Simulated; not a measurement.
**KCuO2: reading a single point**

```
CELL_PARAMETERS angstrom
4.65733 0.00000 0.00000
2.32866 -5.85576 0.00000
0.00000 0.00000 -5.29064
ATOMIC_POSITIONS crystal
Cu 0.00000 0.00000 0.75000
Cu 0.00000 0.00000 0.25000
O 0.10400 0.79200 0.00000
O 0.89600 0.20800 0.50000
O 0.89600 0.20800 0.00000
O 0.10400 0.79200 0.50000
K 0.30800 0.38400 0.75000
K 0.69200 0.61600 0.25000
```

Method: PBE, with U_eff = 4.14 eV on Cu d (all-electron-ortho-atomic projectors), no spin polarisation; PAW, plane waves to 420 eV, 6×6×5 Γ-centred mesh, methfessel-paxton occupations (width 0.0118 eV), atoms fixed.

Q: Where is the largest force?

A: The largest is on O4 (and as large on other atoms): 1.15 eV/Å, components (0.00, -1.14, -0.14). It makes 126° with the line to a nearest neighbour, Cu1 at 1.80 Å.

Q: Which element gives electrons and which takes them?

A: Bader charges in e: K +0.85, Cu +1.12, O -0.99. In the mean Cu gives up most and O takes most.

Q: Is the cell too large or too small?

A: The pressure is 5.0 GPa (compression positive), so with the atoms held at these fractions the cell would first expand; the forces are large, so a full relaxation may end otherwise. The principal stresses -0.2, 5.3, 9.8 GPa differ, so its shape would change too.

Q: Which orbitals make up the band edges?

A: Within 0.7 eV of the edges, the states project mainly on O p (82 %) and Cu d (15 %) below the gap and on O p (59 %) and Cu d (35 %) above it.

Q: What is the band gap?

A: The gap is 1.28 eV, indirect (the least direct gap found is 1.68 eV).

Origin: a known structure type with other elements, at an estimated volume, so it need not be a known compound. Caveats: a Hubbard term without moments, so a magnetic state may lie lower.

Timing: the run behind this (8 atoms in its input) needed 93 s (wall time) on one thread (processor not recorded). The program was a development build.
